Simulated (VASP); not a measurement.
Crystal: NiCl2.

```
CELL_PARAMETERS angstrom
0.00000 2.99595 2.99595
2.99595 0.00000 2.99595
2.99595 2.99595 0.00000
ATOMIC_POSITIONS crystal
Ni 0.00000 0.00000 0.00000
Cl 0.25000 0.25000 0.25000
Cl 0.75000 0.75000 0.75000
```

The cell comes from a database or a generator and needn't be the stable form of this composition.

Base run:

| Quantity | Value |
| --- | --- |
| Program | VASP 6.6.1 |
| Functional | r2SCAN |
| Potentials or basis | VASP PAW PBE potentials, release 64 (Ni, Cl) |
| Cutoff | 520 eV |
| k mesh | 6 × 6 × 6 |
| Occupations | gaussian, width 0.05 eV |
| Spin | collinear spin, ferromagnetic start |
| Starting moments | [1.0, 0.0, 0.0] μB |
| Hubbard terms | Ni d U = 5 eV |

Its results: pressure 3.1 GPa; site moments Ni +1.54; Cl +0.22 μB.

Problem. The run is repeated on the same cell with these changes: fixed moment from none to 3 μB. What comes out?

Solution. Pressure 4.7 GPa; site moments Ni +2.04; Cl +0.33 μB.

Caveats: the PAW data sets were made with another functional, which shifts forces and pressure a little; a cell with one magnetic atom can't hold antiferromagnetic order, which such compounds often take; the moment is held away from its start (some runs); the total moment is fixed, so each spin has its own Fermi level (some runs).

Of two timed runs behind this (r2SCAN+U single point; inputs of 3 atoms), the shorter took 75 s of wall time and the longer 90 s, on one MPI rank of Intel Xeon Platinum 8559C (Emerald Rapids). Launch command: `mpirun -np 1 vasp_std > vasp.out`. The hosts were shared with other jobs.
